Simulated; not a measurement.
Geometry optimisation: input, command and trajectory.

```yaml
crystal:
  lattice:
    - [4.14634539, 2.39389361, 0.0]
    - [0.0, 4.78778722, 4.42276841]
    - [4.14634539, -2.39389361, 4.42276841]
  atoms:
    - { symbol: Ru, position: [0.0368907005, 0.2901716305, 0.9519481892] }
    - { symbol: Ru, position: [0.0364075282, 0.9601183976, 0.291996745] }
    - { symbol: Ru, position: [0.5392030632, 0.4601317297, 0.7893317166] }
    - { symbol: Ru, position: [0.5437693389, 0.1220225826, 0.1235524769] }
    - { symbol: Ir, position: [0.540876334, 0.7937567539, 0.4575233198] }
    - { symbol: Ir, position: [0.9525222697, 0.0409172809, 0.7105148589] }
    - { symbol: Ir, position: [0.4519534126, 0.8850381929, 0.8722138744] }
    - { symbol: Ir, position: [0.4568516966, 0.2115880503, 0.538701939] }
    - { symbol: Pt, position: [0.0445913357, 0.6280956694, 0.6301082763] }
    - { symbol: Pt, position: [0.9626393476, 0.3691634217, 0.3699274567] }
    - { symbol: Pt, position: [0.9524450443, 0.7108962825, 0.0416729892] }
    - { symbol: Pt, position: [0.4597310271, 0.5461433784, 0.2088233865] }
  symmetry: { detect: false }
basis:
  ecutwfc: 420
kpoints:
  mp_grid: { grid: [3, 2, 2], shift: [0.0, 0.5, 0.5] }
hamiltonian:
  xc: pbe
scf:
  occupations: { method: gaussian, width: 0.1 }
  lower_state_search: "off"
output:
  forces: true
  stress: true
  eigenvalues: true
relax:
  adjacent_minimum: "off"
  f_tol: 0.04
  max_steps: 50
  cell: { stress_tol: 0.3 }
```

```bash
dft run input.yaml --threads 4 --pin off --max-ram 9216MiB --backend cpu --events-out ev --progress --plain --runs-dir out
```

All numbers below come from DFT PBE, scalar-relativistic, plane waves, PAW.

Of 7 frames 6 are shown, positions in Å and forces in eV/Å; the SCF threshold varies from step to step. Steps run on the plane waves of an earlier cell, with a Pulay correction in the pressure. The basis is chosen afresh for the last frame, the zero of the energies, and at times for earlier ones too; energy and pressure can step there, also at an unchanged geometry. Where two frames share a geometry here, they differ by under 2 meV/atom and 0.3 GPa.

```xyz
12
Lattice="4.1463 2.3939 0.0000 0.0000 4.7878 4.4228 4.1463 -2.3939 4.4228" Properties=species:S:1:pos:R:3:forces:R:3 pbc="T T T" step=1 free_energy_over_end_meV_per_atom=16.89 pressure_GPa=0.88
Ru    4.1001   -0.8013    5.4936    0.1898   -0.2683   -0.7082
Ru    1.3617    3.9850    5.5378   -0.5262    0.4845    0.0405
Ru    5.5086    1.6042    5.5261    0.4606   -0.5382   -0.3157
Ru    2.7669    1.5902    1.0861   -0.0643    0.3691   -0.1051
Ir    4.1397    3.9999    5.5341   -0.1377    0.3676    1.0087
Ir    6.8955    0.7752    3.3234   -0.0641    0.7882    0.7038
Ir    5.4905    3.2313    7.7719   -0.2238   -0.0507    0.3027
Ir    4.1279    0.8171    3.3184    0.4958   -0.6337   -0.2581
Pt    2.7975    1.6055    5.5647   -0.4817   -0.3597   -0.3457
Pt    5.5253    3.1864    3.2688    0.2597   -0.3091    0.2341
Pt    4.1220    5.5839    3.3284    0.3888    0.2839    0.1842
Pt    2.7721    3.2155    3.3390   -0.2968   -0.1336   -0.7411
12
Lattice="4.1262 2.3855 -0.0018 -0.0171 4.7973 4.4634 4.1358 -2.4055 4.4548" Properties=species:S:1:pos:R:3:forces:R:3 pbc="T T T" step=2 free_energy_over_end_meV_per_atom=8.34 pressure_GPa=-0.01
Ru    4.1240   -0.8251    5.4738    0.0021    0.0940    0.4205
Ru    1.2893    4.0519    5.5922    0.3482   -0.2832   -0.1114
Ru    5.5097    1.5317    5.5346   -0.2498    0.2781    0.3068
Ru    2.7457    1.6260    1.0868   -0.0701   -0.2337   -0.0340
Ir    4.0594    4.0234    5.6842    0.2016   -0.3447   -0.7990
Ir    6.8566    0.8270    3.3995    0.2279   -0.5175   -0.4442
Ir    5.4635    3.2104    7.8536    0.1608   -0.1710   -0.2960
Ir    4.1658    0.7489    3.3173   -0.4974    0.6510    0.4646
Pt    2.7235    1.5709    5.5814    0.2192    0.2285    0.1395
Pt    5.5155    3.1523    3.3301   -0.2901    0.2516   -0.0703
Pt    4.1235    5.6118    3.3712   -0.2185   -0.1361   -0.1083
Pt    2.7440    3.2014    3.2930    0.1661    0.1828    0.5318
12
Lattice="4.1276 2.3867 0.0068 -0.0093 4.8020 4.4710 4.1378 -2.3919 4.4524" Properties=species:S:1:pos:R:3:forces:R:3 pbc="T T T" step=3 free_energy_over_end_meV_per_atom=0.44 pressure_GPa=-0.61
Ru    4.1189   -0.8099    5.4952    0.0640   -0.0108   -0.0477
Ru    1.3174    4.0381    5.5970    0.0271   -0.0017   -0.0250
Ru    5.5083    1.5646    5.5564   -0.0004   -0.0441   -0.0052
Ru    2.7451    1.6118    1.0921   -0.0897    0.0334   -0.0340
Ir    4.0917    4.0238    5.6523    0.0386    0.0015    0.0362
Ir    6.8701    0.8129    3.3860    0.0051    0.0087   -0.0194
Ir    5.4717    3.2288    7.8500   -0.0158   -0.0222   -0.0098
Ir    4.1409    0.7885    3.3399   -0.0156   -0.0538    0.0159
Pt    2.7494    1.5949    5.5934   -0.0274    0.0378    0.0075
Pt    5.5063    3.1711    3.3285   -0.0024    0.0158    0.0346
Pt    4.1183    5.6071    3.3806    0.0171    0.0161   -0.0177
Pt    2.7508    3.2158    3.3296   -0.0006    0.0193    0.0643
12
Lattice="4.1263 2.3864 0.0080 -0.0063 4.7985 4.4642 4.1351 -2.3868 4.4448" Properties=species:S:1:pos:R:3:forces:R:3 pbc="T T T" step=4 free_energy_over_end_meV_per_atom=0.21 pressure_GPa=0.36
Ru    4.1204   -0.8084    5.4842    0.0621   -0.0110   -0.0147
Ru    1.3205    4.0371    5.5878    0.0137   -0.0053   -0.0061
Ru    5.5076    1.5632    5.5481   -0.0085   -0.0260    0.0048
Ru    2.7373    1.6139    1.0894   -0.0606    0.0278   -0.0104
Ir    4.0954    4.0245    5.6445    0.0244   -0.0002    0.0050
Ir    6.8668    0.8163    3.3786    0.0083    0.0081   -0.0013
Ir    5.4718    3.2272    7.8347   -0.0029   -0.0097    0.0037
Ir    4.1378    0.7887    3.3357   -0.0100   -0.0116    0.0049
Pt    2.7488    1.5980    5.5848   -0.0316    0.0192    0.0003
Pt    5.5042    3.1730    3.3282   -0.0007   -0.0005    0.0054
Pt    4.1201    5.6055    3.3754    0.0139    0.0037    0.0033
Pt    2.7528    3.2163    3.3302   -0.0081    0.0054    0.0051
12
Lattice="4.1266 2.3884 0.0102 -0.0045 4.8033 4.4636 4.1388 -2.3907 4.4476" Properties=species:S:1:pos:R:3:forces:R:3 pbc="T T T" step=5 free_energy_over_end_meV_per_atom=0.14 pressure_GPa=0.02
Ru    4.1493   -0.8109    5.4845   -0.0416    0.0001   -0.0116
Ru    1.3288    4.0358    5.5869    0.0566    0.0742    0.0208
Ru    5.5089    1.5552    5.5542   -0.0509   -0.0122    0.0095
Ru    2.7052    1.6226    1.0924    0.0756   -0.0312   -0.0266
Ir    4.1103    4.0294    5.6451   -0.0039    0.0101   -0.0117
Ir    6.8724    0.8186    3.3823    0.0419    0.0045    0.0096
Ir    5.4786    3.2254    7.8317   -0.0158   -0.0327   -0.0010
Ir    4.1409    0.7876    3.3343   -0.0660   -0.0054    0.0273
Pt    2.7485    1.6008    5.5846   -0.0376    0.0124   -0.0005
Pt    5.5040    3.1726    3.3376   -0.0036   -0.0150   -0.0109
Pt    4.1175    5.6147    3.3830    0.0400   -0.0069    0.0057
Pt    2.7529    3.2202    3.3315    0.0053    0.0021   -0.0106
12
Lattice="4.1299 2.3867 0.0104 -0.0050 4.8013 4.4637 4.1423 -2.3891 4.4465" Properties=species:S:1:pos:R:3:forces:R:3 pbc="T T T" step=7 free_energy_over_end_meV_per_atom=0.00 pressure_GPa=-0.04
Ru    4.1462   -0.8104    5.4831    0.0122    0.0166   -0.0043
Ru    1.3331    4.0392    5.5882   -0.0185    0.0081    0.0060
Ru    5.5089    1.5537    5.5525    0.0047    0.0073    0.0115
Ru    2.7180    1.6185    1.0903   -0.0139   -0.0097   -0.0072
Ir    4.1118    4.0279    5.6452    0.0037   -0.0016   -0.0108
Ir    6.8778    0.8175    3.3823    0.0211   -0.0045    0.0044
Ir    5.4818    3.2243    7.8321   -0.0067   -0.0118    0.0025
Ir    4.1413    0.7874    3.3352   -0.0119    0.0057    0.0110
Pt    2.7479    1.6006    5.5850   -0.0087   -0.0014   -0.0015
Pt    5.5083    3.1713    3.3360    0.0036   -0.0017   -0.0021
Pt    4.1240    5.6108    3.3823    0.0115   -0.0091    0.0032
Pt    2.7557    3.2191    3.3307    0.0026    0.0021   -0.0129
```

It took 31 s on 4 threads of Arm Neoverse V2 (shared host), peak memory 0.74 GiB.

The k mesh is coarse. Spin–orbit coupling is left out, which can shift energies with elements as heavy as these.